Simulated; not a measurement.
# BeBr2: a single-point run

The task is a single-point run on BeBr2. The structure is shown as the input types it. The cell is built on a prototype (CdCl2 type) and needn't be the phase found in nature.

Method: density functional or hybrid calculation with the settings of its input, plane waves (as first typed).

1 further run of the same task is left out (it didn't finish).

### 1 The system as given

Symmetry: R-3m, No. 166, trigonal system. The conventional cell has a = 3.486 Å, b = 3.486 Å, c = 18.339 Å, α = 90.00°, β = 90.00°, γ = 120.00°. Be (site symmetry -3m) is surrounded by 6 Br at 2.43 Å. Around Br (site symmetry 3m) lie 3 Be at 2.43 Å.

Structure file:

```cif
data_structure
_symmetry_space_group_name_H-M 'R-3m:H'
_symmetry_Int_Tables_number 166
_cell_length_a 3.4856
_cell_length_b 3.4856
_cell_length_c 18.3386
_cell_angle_alpha 90.000
_cell_angle_beta 90.000
_cell_angle_gamma 120.000
_cell_volume 192.95
loop_
_atom_site_label
_atom_site_type_symbol
_atom_site_symmetry_multiplicity
_atom_site_Wyckoff_symbol
_atom_site_fract_x
_atom_site_fract_y
_atom_site_fract_z
_atom_site_occupancy
Be1 Be 3 a 0.00000 0.00000 0.00000 1
Br1 Br 6 c 0.00000 0.00000 0.25883 1
```

### 2 The run

File input.yaml:

```yaml
crystal:
  lattice:
    - [1.7427891392, 1.0061997786, 6.1128583048]
    - [-1.7427891392, 1.0061997786, 6.1128583048]
    - [0.0, -2.0123995573, 6.1128583048]
  atoms:
    - { symbol: Be, position: [0.0, 0.0, 0.0] }
    - { symbol: Br, position: [0.2588313408, 0.2588313408, 0.2588313408] }
    - { symbol: Br, position: [0.7411686592, 0.7411686592, 0.7411686592] }
kpoints:
  mp_grid: { grid: [6, 6, 6] }
hamiltonian:
  xc: pbe
scf:
  occupations: { method: fixed }
  n_extra_bands: 4
  convergence: { dr2_threshold: 1.0e-20 }
  max_iter: 71
output:
  forces: true
  stress: true
  eigenvalues: true
```

Run with:

```
> dft run input.yaml --threads 4 --pin off --max-ram 3686MiB --backend cpu --events-out ev --progress --plain --runs-dir out
```

**Question.** How will this run end, and is anything wrong with its input?

The run converged and reported no error. That alone doesn't make the input a sound one.

The suspect setting: scf.convergence.dr2_threshold is 1.0e-20. What could go wrong: threshold needlessly tight. Once met, so tight a threshold does no harm; it costs cycles.

Run again and compare: delete scf.convergence.dr2_threshold (the default then holds).

Timing: of two timed runs behind this (inputs of 3 atoms), the shorter took 3.3 s of wall time and the longer 3.7 s, on 4 threads (processor not recorded). For example: PBE single point, 3.3 s. The program was a development build.
